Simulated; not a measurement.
The elements of this relaxed trial crystal are hidden behind letters.

```
lattice vectors (Å)
   2.6999   -6.7832    0.0000
   2.6999    6.7832    0.0000
   0.0000    0.0000   12.3398
fractional positions
X 0.8412 0.1588 0.4381
X 0.8412 0.1588 0.0619
X 0.1588 0.8412 0.9381
X 0.1588 0.8412 0.5619
Z 0.1902 0.8098 0.2500
Z 0.8098 0.1902 0.7500
Q 0.0535 0.9465 0.3827
Q 0.0535 0.9465 0.1173
Q 0.3131 0.6869 0.4024
Q 0.3131 0.6869 0.0976
Q 0.9465 0.0535 0.8827
Q 0.9465 0.0535 0.6173
Q 0.6869 0.3131 0.9024
Q 0.6869 0.3131 0.5976
Q 0.7254 0.2746 0.2500
Q 0.2746 0.7254 0.7500
```

Method: DFT PBE, scalar-relativistic, plane waves, PAW. Plane waves to 420 eV, a 6×6×4 mesh through Γ for the 16-atom cell and 0.10 eV Gaussian smearing; no spin polarisation.

* Space group: Cmcm (No. 63)
* Conventional cell: a = 5.400 Å, b = 13.566 Å, c = 12.340 Å
* Volume per atom: 28.25 Å³
* Density: 6.02 g/cm³
* Energy over the elements: −0.29 eV/atom
* Gap on the 6×6×4 mesh of the 16-atom cell: 0 eV (a metal)

Energies are uncorrected and count from the elements' standard states at the same level.

Question: X is a p-block element of period 5, Z is a d-block element of period 6 and Q is a p-block element of period 4. Which elements are they?

Answer: X = In, Z = Pt, Q = Se, so the formula is In2PtSe5. Density times volume gives a mean mass of 6.02 × 28.25/1.6605 = 102.4 u per atom, and this set has 102.4 u. Around In lie 6 Se at 2.63–2.96 Å; around Pt lie 4 Se at 2.47–2.51 Å and 2 Se at 2.74 Å; Se on a site of symmetry m is surrounded by 1 Pt at 2.47 Å, 1 In at 2.63 Å and 1 In at 2.96 Å; 2 more sites not described. Other sets within the hints have nearly the same mass, so mass alone doesn't settle it; this one was computed.

These runs have no spin–orbit coupling, which can matter for Pt. The cell is a metal run without spin; a magnetic state may lie lower. Symmetry constrained the relaxation, so the result can be a saddle point. Another cell of the same search, in P3m1, lies 146 meV/atom lower, so this cell isn't the stable form at this level.

Wall time of the runs, where recorded: PBE single point (2 runs, 16 atoms), 2.3 min each; PBE cell relaxation (3 runs, 8 to 16 atoms), 1.7 to 10 min each. They ran on one thread of Intel Xeon 6975P-C (Granite Rapids). Launch command: `dft run input.yaml --threads 1 --pin off --max-ram 2560MiB --backend cpu --events-out ev --progress --plain --runs-dir out`. Each time covers all that its run computed. The hosts were shared, so the times are rough. The program was a development build.
